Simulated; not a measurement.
**Structures of Si3Sb: which is lowest?**

Plane-wave DFT with scalar-relativistic PAW potentials, cutoff 420 eV, Γ-centred meshes chosen by cell and gap, Gaussian smearing with energies taken to zero width. Every cell was relaxed (cell and atoms) in a run of its own, within the symmetry of its start. Functional: PBE.

Relaxed structures (starts from databases or built by putting these elements on another compound's sites):
A. Pm-3n, 8 atoms in the computed cell, a = 5.337 Å; sites (symmetry × multiplicity) Si -4m.2 × 6, Sb m-3. × 2; start: built
B. Pm-3m, 4 atoms in the computed cell, a = 4.209 Å; sites (symmetry × multiplicity) Si 4/mm.m × 3, Sb m-3m × 1; start: built
C. I4/mmm, 4 atoms in the computed cell, a = 3.905 Å, c = 9.883 Å; sites (symmetry × multiplicity) Si -4m2 × 4 + 4/mmm × 2, Sb 4/mmm × 2; start: built
D. P6_3/mmc, 8 atoms in the computed cell, a = 4.790 Å, c = 8.260 Å; sites (symmetry × multiplicity) Si -6m2 × 2 + 3m. × 4, Sb -6m2 × 2; start: built

Q: Rank them by energy. Could pressure change the order?

A:
```tsv
structure	group	E − E(lowest) (meV/atom)	V (Å³/atom)	gap on mesh (eV)
C	I4/mmm	0.0	18.84	0.00
B	Pm-3m	17.8	18.64	0.00
A	Pm-3n	53	19.00	0.00
D	P6_3/mmc	176	20.52	0.00
```

C is lowest, 18 meV/atom under B. The two lowest differ in volume by under 3 %, too little for a first-order estimate of what pressure does to that pair (other pairs aren't weighed here); with rigid cells even 3 % in favour of the higher one would need about 5 GPa. Other structures may lie lower than all of these, and vibrations aren't counted.

Spin-orbit coupling is left out, which matters for the bands of heavy elements.

Run times: 4 timed runs behind this (PBE cell relaxation; inputs of 4 to 8 atoms) took 23 s to 2.8 min of wall time each, on one thread of AMD EPYC 7R43 (Zen 3) or Arm Neoverse V2. Launch command: `dft run input.yaml --threads 1 --pin off --max-ram 2560MiB --backend cpu --events-out ev --progress --plain --runs-dir out`. The hosts were shared, and the program was a development build.
